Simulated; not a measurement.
LiInF₄ (P-1) at 2 levels of theory

One geometry, relaxed with PBE; plane waves with PAW potentials, scalar-relativistic. No spin polarisation. Gaps are the least over mesh and band path; pressure is positive in compression.

```cif
data_structure
_symmetry_space_group_name_H-M 'P 1'
_symmetry_Int_Tables_number 1
_cell_length_a 3.6741
_cell_length_b 5.2162
_cell_length_c 7.4051
_cell_angle_alpha 84.582
_cell_angle_beta 89.280
_cell_angle_gamma 82.521
_cell_volume 140.08
loop_
_atom_site_label
_atom_site_type_symbol
_atom_site_fract_x
_atom_site_fract_y
_atom_site_fract_z
_atom_site_occupancy
Li1 Li 0.93131 0.95627 0.72770 1
Li2 Li 0.06869 0.04373 0.27230 1
In1 In 0.50000 0.50000 0.00000 1
In2 In 0.50000 0.50000 0.50000 1
F1 F 0.44261 0.75461 0.72258 1
F2 F 0.43374 0.73297 0.23019 1
F3 F 0.05456 0.26030 0.03641 1
F4 F 0.05039 0.25356 0.52028 1
F5 F 0.56626 0.26703 0.76981 1
F6 F 0.55739 0.24539 0.27742 1
F7 F 0.94544 0.73970 0.96359 1
F8 F 0.94961 0.74644 0.47972 1
```

| level | cutoff (eV) | k mesh | gap (eV) | pressure (GPa) |
| --- | --- | --- | --- | --- |
| PBE | 420 | 6×6×4 | 3.50 | 0.0 |

Q: What comes out on the same cell with PBEsol?

A:
```csv
level,cutoff (eV),k mesh,gap (eV),pressure (GPa)
PBEsol,420,6×6×4,3.37,-4.3
```

The structure comes from a generated guess; another structure or a mixture of phases may lie lower.

Wall times with 12 atoms in the input, where recorded: PBE single point, 62 s; PBEsol single point, 69 s; PBE cell relaxation, 90 s. They ran on 4 threads of Arm Neoverse V2. Launch command: `dft run input.yaml --threads 4 --pin off --max-ram 8192MiB --backend cpu --events-out ev --progress --plain --runs-dir out`. Each time covers all that its run computed. The hosts were shared, and the program was a development build.
